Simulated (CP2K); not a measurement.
AlCl: single point with PBE

The system is AlCl.

```
CELL_PARAMETERS angstrom
4.02858 0.00000 0.00000
2.01429 3.48885 0.00000
2.01429 1.16295 3.28932
ATOMIC_POSITIONS crystal
Al 0.50000 0.50000 0.50000
Cl 0.00000 0.00000 0.00000
```

The cell was built by a generator and needn't be a form met in nature.

```
Program                             : CP2K 2026.2
Task                                : single point
Functional                          : PBE
Potentials or basis                 : POTENTIAL_UZH Al GTH-PBE-q3, Cl GTH-PBE-q7; TZV2P-MOLOPT-PBE-GTH basis
Density cutoff                      : 6123 eV
k mesh                              : 8 × 8 × 8
Occupations                         : fermi-dirac, width 0.05 eV
Spin                                : no spin polarisation
SCF solver                          : diagonalisation with k points
Quickstep method                    : GPW
EPS_DEFAULT                         : 1.0E-9
EPS_SCF                             : 1.0E-6
MAX_SCF                             : 100
SCF_GUESS                           : ATOMIC
k points reduced by the point group : yes
Mesh centred on Gamma               : yes
CHOLESKY                            : OFF
EPS_EIGVAL                          : 1.0E-7
MIXING METHOD                       : BROYDEN_MIXING
MIXING ALPHA                        : 0.4
NBUFFER                             : 8
NGRIDS                              : 4
Basis sets                          : Al TZV2P-MOLOPT-PBE-GTH-q3, Cl TZV2P-MOLOPT-PBE-GTH-q7
Potentials                          : Al GTH-PBE-q3 of POTENTIAL_UZH, Cl GTH-PBE-q7 of POTENTIAL_UZH
ADDED_MOS                           : [10]
REL_CUTOFF (Ry)                     : 60 Ry
MIXING BETA (1/bohr)                : 1.5 1/bohr
CUTOFF of the grids                 : 450 Ry
```

The pressure is 5.4 GPa. The band gap on the k mesh is 0.52 eV, direct and the mulliken charges are Al +0.37; Cl -0.37 e. The hirshfeld charges are Al +0.12; Cl -0.12 e.

Levels at points of the mesh, in eV from the valence-band top:
| k point | band 1 | band 2 | band 3 | band 4 | band 5 | band 6 | band 7 | band 8 | band 9 | band 10 |
| --- | --- | --- | --- | --- | --- | --- | --- | --- | --- | --- |
| (0.00, 0.00, 0.00) | -17.31 | -4.73 | -4.73 | -4.73 | -4.06 | 5.43 | 5.43 | 5.43 | 7.52 | 7.52 |
| (0.00, 0.00, 0.50) | -16.92 | -7.76 | -4.90 | -4.90 | 0.00 | 0.52 | 2.36 | 2.36 | 8.94 | 11.60 |
| (0.00, 0.50, 0.50) | -16.82 | -6.88 | -5.56 | -5.56 | -3.36 | 4.06 | 5.00 | 5.10 | 5.10 | 9.18 |

It took 35 s on 1 thread of Arm Neoverse V2 (shared host), peak memory 0.31 GiB.

Caveat: Mulliken charges move with the basis; the basis of atomic orbitals isn't converged, which shifts pressures, moduli and gaps. A k mesh can miss the band edges.
